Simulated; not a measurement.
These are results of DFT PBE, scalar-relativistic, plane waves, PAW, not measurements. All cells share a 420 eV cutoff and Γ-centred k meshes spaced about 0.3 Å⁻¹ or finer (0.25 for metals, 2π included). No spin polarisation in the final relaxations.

All energies are static (0 K, no zero-point motion). All come from trial cells, and lower structures may exist.

Task: Which of these relaxed structures of BeCd3Te4 is the lowest in energy?
A.

```xyz
8
Lattice="4.4648 0.0000 0.0000 0.0000 4.4648 0.0000 0.0000 0.0000 13.0379" Properties=species:S:1:pos:R:3 pbc="T T T"
Be    0.0000    0.0000    0.0000
Cd    2.2324    2.2324    3.0227
Cd    2.2324    2.2324   10.0152
Cd    0.0000    0.0000    6.5190
Te    0.0000    2.2324    1.2546
Te    2.2324    0.0000   11.7833
Te    2.2324    0.0000    4.7705
Te    0.0000    2.2324    8.2675
```

B.

```xyz
8
Lattice="4.4940 0.0000 0.0000 -2.2470 3.8919 0.0000 0.0000 0.0000 14.9889" Properties=species:S:1:pos:R:3 pbc="T T T"
Be    0.0000    0.0000   14.9453
Cd    2.2470    1.2973    3.4955
Cd    2.2470    1.2973   11.3858
Cd    0.0000    0.0000    7.4452
Te    2.2470    1.2973    0.6469
Te    2.2470    1.2973    8.5531
Te    0.0000    0.0000    4.6102
Te    0.0000    0.0000   12.4979
```

C.

```xyz
16
Lattice="8.9781 0.0000 0.0000 0.0000 7.7711 0.0000 0.0000 0.0000 7.3942" Properties=species:S:1:pos:R:3 pbc="T T T"
Be    4.4891    1.3318    3.6761
Be    0.0000    6.4393    7.3732
Cd    6.7528    2.5584    0.0107
Cd    2.2253    2.5584    0.0107
Cd    0.0000    1.1933    3.6868
Cd    2.2637    5.2127    3.7078
Cd    6.7144    5.2127    3.7078
Cd    4.4891    6.5778    7.3839
Te    0.0000    0.9892    6.5474
Te    4.4891    1.3772    6.1485
Te    2.4545    2.4841    2.8628
Te    6.5236    2.4841    2.8628
Te    4.4891    6.7819    2.8503
Te    0.0000    6.3939    2.4514
Te    6.9436    5.2871    6.5599
Te    2.0345    5.2871    6.5599
```

D.

```xyz
8
Lattice="6.3750 0.0000 0.0000 0.0000 6.3750 0.0000 0.0000 0.0000 6.3750" Properties=species:S:1:pos:R:3 pbc="T T T"
Be    0.0000    0.0000    0.0000
Cd    3.1875    0.0000    3.1875
Cd    0.0000    3.1875    3.1875
Cd    3.1875    3.1875    0.0000
Te    1.4442    4.9309    4.9309
Te    4.9309    4.9309    1.4442
Te    4.9309    1.4442    4.9309
Te    1.4442    1.4442    1.4442
```

Result: C. It has Be and Cd ordered on wurtzite sites, space group Pmn2_1 (No. 31); the next, D, with Be and Cd ordered on zinc blende sites, space group P-43m (No. 215), lies 15 meV/atom higher. Counting Te atoms around Be and Cd (those within 1.25 times the shortest such distance or 1.15 times the sum of covalent radii), the lowest and the next both have Be 4, Cd 4.

These runs have no spin–orbit coupling, which can matter for Te. With atoms moved at random, Pmn2_1 and P-43m came back. Without a clear test, and held by symmetry: P-4m2 and P3m1.

Some structure types and database cells were kept out of the candidates from the start, so a known form may be missing.

Cost: 8 of the runs behind this (PBE cell relaxation; inputs of 8 to 16 atoms) took 43 s to 4.7 min of wall time each (median 2.2 min), on 1 to 4 threads of Intel Xeon Platinum 8259CL (Skylake/Cascade Lake). Launch command of the longest: `dft run input.yaml --threads 1 --pin off --max-ram 2560MiB --backend cpu --events-out ev --progress --plain --runs-dir out`. The hosts were shared, and the program was a development build.
